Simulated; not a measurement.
Input

```yaml
crystal:
  lattice:
    - [-3.6660824362, 3.668621887, 1.9924087229]
    - [3.668621887, -3.6660824362, 1.9924087229]
    - [3.6636267149, 3.6636267149, -1.9877577141]
  atoms:
    - { symbol: Sr, position: [8.22271e-05, 0.9999177729, 1.0] }
    - { symbol: Sr, position: [0.7499177729, 0.2500822271, 0.5] }
hamiltonian:
  xc: r2scan
  pseudopotentials:
    kind: paw
    paw:
      Sr: "pseudopotentials/Sr.paw"
basis:
  ecutwfc: 500
  fft_grid_basis: typed
kpoints:
  mp_grid: { grid: [10, 10, 7], shift: [0, 0, 0] }
magnetization:
  spin_polarized: false
scf:
  occupations: { method: fermi_dirac, width: 0.1 }
  lower_state_search: "off"
output:
  stress: true
  write_density: true
  write_potential: true
  elf: true
  volumetric_format: npy
```

Terminal output

```
Engine: dft, x86_64-unknown-linux-gnu
Pseudopotentials: kind: paw
Pseudopotential: Sr, paw, valence charge 10, recommended cutoff 500 eV (meta_gga) 
Functional definition: r2SCAN
  parameter k0 = 0.174
  parameter k1 = 0.065
  parameter a1 = 4.9479
  exchange = r2scan_x(k0 = k0, k1 = k1, a1 = a1)
  correlation = r2scan_c
Crystal: 2 atoms, lattice volume = 107.116 Å³
Basis set: ecut = 500 eV, 2715 PW (Γ), exchange–correlation on 180×180×180 points (64 copies of the dense FFT grid, shifted against one another)
Bands: 14, of which v1, the nominal top of the filled ones, is band 10 counted from 1 (9 counted from 0)
Symmetry: 4 space group operations
Space group: C2/c (ITA 15), of the structure as read, at distance tolerance 4.7e-5 Å
k-points: 196 of 700
Non-local potential: Sr, projectors of the file, l = 0: 3, l = 1: 2, l = 2: 2
PAW form: soft (Blöchl's): semilocal exchange-correlation on the pseudo side does not see the compensation charge
PAW frozen core: Sr, regenerated for the run's functional (the file was generated under x = pbe(κ = 0.804, μ = 0.2195149727645171), c = pbe(β = 0.06672455060314922))
PAW one-centre angular grid: Sr, 302 points (default); XC on 160 Gauss nodes
Initial density: superposition of atomic densities (neutral atoms: chi_scale 0, normalization atom), corrected by the library's trained network
Initial wavefunctions: pseudopotential atomic-orbital guess
Functional: x = r2scan, c = r2scan; τ floored in thin density (d = 2e-4 eV/Å³)
SCF iter   1: F=-7109.772714 eV  HF=-7109.715997 eV  |F-HF|=5.67e-2  |Δ(HF+E_count)|=         —  Δρ=3.24e-3  dr2=2.05e-2  dr2_τ=4.84e-3  ethr=1.77e-3  ⟨swp⟩=8.2  Hψ=21586  notcnv=0
SCF iter   2: F=-7109.778987 eV  HF=-7109.779280 eV  |F-HF|=2.93e-4  |Δ(HF+E_count)|=   6.33e-2  Δρ=2.61e-3  dr2=1.31e-2  dr2_τ=1.63e-4  ethr=1.03e-4  ⟨swp⟩=2.0  Hψ=7440  notcnv=0
SCF iter   3: F=-7109.780178 eV  HF=-7109.780504 eV  |F-HF|=3.26e-4  |Δ(HF+E_count)|=   1.22e-3  Δρ=8.99e-4  dr2=2.27e-3  dr2_τ=2.46e-4  ethr=6.55e-5  ⟨swp⟩=1.7  Hψ=4467  notcnv=0
SCF iter   4: F=-7109.780432 eV  HF=-7109.780409 eV  |F-HF|=2.31e-5  |Δ(HF+E_count)|=   9.50e-5  Δρ=5.23e-4  dr2=9.66e-5  dr2_τ=6.17e-6  ethr=1.13e-5  ⟨swp⟩=2.8  Hψ=5563  notcnv=0
SCF iter   5: F=-7109.780449 eV  HF=-7109.780450 eV  |F-HF|=1.48e-6  |Δ(HF+E_count)|=   4.15e-5  Δρ=5.26e-5  dr2=6.45e-6  dr2_τ=4.70e-7  ethr=4.83e-7  ⟨swp⟩=3.0  Hψ=4889  notcnv=0
SCF iter   6: F=-7109.780450 eV  HF=-7109.780449 eV  |F-HF|=1.13e-6  |Δ(HF+E_count)|=   1.68e-6  Δρ=4.77e-5  dr2=1.72e-6  dr2_τ=3.71e-7  ethr=3.22e-8  ⟨swp⟩=2.6  Hψ=4945  notcnv=0
SCF iter   7: F=-7109.780450 eV  HF=-7109.780450 eV  |F-HF|=1.05e-7  |Δ(HF+E_count)|=   1.17e-6  Δρ=1.37e-5  dr2=1.97e-7  dr2_τ=4.20e-8  ethr=8.61e-9  ⟨swp⟩=2.0  Hψ=3163  notcnv=0
SCF iter   8: F=-7109.780450 eV  HF=-7109.780450 eV  |F-HF|=8.05e-9  |Δ(HF+E_count)|=   1.17e-7  Δρ=2.88e-6  dr2=6.73e-9  dr2_τ=3.28e-9  ethr=5.00e-10  ⟨swp⟩=12.1  Hψ=24468  notcnv=0
SCF 1 converged in 8 iterations: F = -7109.780450 eV  dr2 = 6.73e-9
SCF converged after 8 iterations
Free energy (F): -7109.780450 eV
Harris-Foulkes:  -7109.780450 eV  (|F-HF|=8.05e-9)
Internal energy: -7109.686790 eV  (E = F + TS)
E sigma→0 (E₀):  -7109.733620 eV
Entropy (-TS):   -0.093660 eV (-46.830 meV/atom)
Fermi energy:    5.130717 eV
--- Per-component energies (eV) ---
  E_band       = -285.523520
  E_kinetic    = 484.781170
  E_local      = -1543.458837  (includes V_loc(G=0)·N_el)
  E_nonlocal   = 403.660463
  E_hartree    = 391.485113
  E_xc         = -322.596539
  E_vxc        = -348.794505  (∫ρ·V_xc dr)
  E_paw        = -5431.376582  (= ΣΔE_a)
  E_vpaw       = -83.249934  (= ΣTr[D̂ρ^β])
  E_aug_tail   = -0.000001  (compensation charges beyond the density's cutoff)
  E_vtau       = 18.568215  (kinetic-family band-sum trace: ∫τ·v_τ [+ j·A + Jᵃ·Aᵃ] dr)
  E_ewald      = -1091.889505
  E_core_change = -0.292073  (= ΣΔE_core)
  E_smearing   = -0.093660  (= −TS)
  E_closure    = -0.000000  (closes the sum)
  Σ components = -7109.780450   (vs F -7109.780450, Δ=0.00e0)
--- Stress (GPa, compression-positive) ---
        0.378440      -0.003110       0.000789
       -0.003110       0.378440       0.000789
        0.000789       0.000789       0.341951
  P = ⅓ Tr σ = 0.3663 GPa (3.663 kbar)
--- Band table (eV; the first three rows and the last of 196) ---
  k-point 0: bands = ["-32.8520", "-32.8070", "-14.3366", "-14.3361", "-14.0950", "-14.0917", "-14.0733", "-14.0732", "1.4836", "4.7419", "6.0903", "6.5546", "7.2012", "8.0340"]
  k-point 1: bands = ["-32.8498", "-32.8092", "-14.3256", "-14.3253", "-14.1121", "-14.0902", "-14.0887", "-14.0694", "1.6401", "4.7375", "5.9155", "6.5845", "7.0804", "7.9094"]
  k-point 2: bands = ["-32.8435", "-32.8154", "-14.2945", "-14.2940", "-14.1494", "-14.1305", "-14.0859", "-14.0689", "2.0930", "4.3991", "5.8978", "6.6888", "6.8416", "7.5797"]
  k-point 195: bands = ["-32.8292", "-32.8292", "-14.3800", "-14.3799", "-14.0958", "-14.0957", "-14.0457", "-14.0456", "4.0294", "4.0305", "5.0963", "5.0971", "7.1677", "7.1698"]
```

Launched by

```sh
dft run input.yaml --threads 1 --pin off --max-ram 3584MiB --backend cpu --events-out ev --progress --plain --runs-dir out
```

On 1 thread of Intel(R) Xeon(R) Platinum 8259CL CPU @ 2.50GHz (Skylake/Cascade Lake) (shared host) this took about 60 s of wall time and 59 s of CPU time.
